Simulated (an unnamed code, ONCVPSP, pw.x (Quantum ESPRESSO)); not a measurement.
## Equation-of-state test of one ONCV potential (Si)

ONCVPSP 4.0.1.1 (patched build) input, shortened (lines: element, Z, core and valence counts, functional; n l f; lmax; l rc ep ncon nbas qcut; lloc lpopt rc5 dvloc0; l nproj debl; icmod fcfact rcfact), PBE, scalar-relativistic:

```
  Si 14.00    3    2        4      upf
    1    0    2.00
    2    0    2.00
    2    1    6.00
    3    0    2.00
    3    1    2.00
    2
    0    1.90    0.00    4    8    2.90
    1    2.25    0.00    4    8    3.00
    2    2.15    0.10    4    9    4.60
    4    2    1.60    0.00
    0    1    2.60
    1    2    3.10
    2    2    0.70
    2    0.55    0.65
```

Crystal test: diamond Si in pw.x 7.5, no spin, 8³ k-points, Fermi–Dirac smearing 0.01 Ry, cutoffs 110/440 Ry. The reference is all-electron LAPW (unnamed code) with the same functional, mesh and smearing; V0 and B0 come from Birch–Murnaghan fits to the pressures at five volumes. Errors are pseudo minus all-electron; Δ is the rms difference of the E(V) curves that follow from these fits, minima aligned, over ±6 % about the mean V0. Mesh and smearing are coarse, so the numbers serve the comparison and aren't converged zero-temperature values; the lattice is a test structure that the element need not adopt.

```json
{"V (Å³/atom)": "19.440", "P all-electron (GPa)": "5.01", "P pseudo (GPa)": "4.40"}
{"V (Å³/atom)": "19.951", "P all-electron (GPa)": "2.31", "P pseudo (GPa)": "1.78"}
{"V (Å³/atom)": "20.463", "P all-electron (GPa)": "-0.05", "P pseudo (GPa)": "-0.52"}
{"V (Å³/atom)": "20.975", "P all-electron (GPa)": "-2.12", "P pseudo (GPa)": "-2.53"}
{"V (Å³/atom)": "21.486", "P all-electron (GPa)": "-3.93", "P pseudo (GPa)": "-4.29"}
```

All-electron: a0 = 5.469 Å (V0 = 20.45 Å³/atom), B0 = 88.5 GPa.

Pseudopotential: mean pressure error (GPa): -0.48; a0 (Å): 5.460; a0 error (%): -0.18; B0 error (%): -0.4; Δ (meV/atom): 2.1.

Problem. At the middle volume, how do free energy and pressure move when the wave cutoff is lowered (ecutrho kept at four times it)?

Solution.

```csv
cutoff (Ry),shift of F (meV/atom),shift of P (GPa)
50,+34.5,-0.33
66,+29.1,-0.16
88,+6.5,-0.38
```

The run at the middle volume (29 k-points, 6 iterations) took about 35 s on one core of a shared host (Intel(R) Xeon(R) Platinum 8259CL CPU @ 2.50GHz, 96 threads, 755 GiB, load 28).
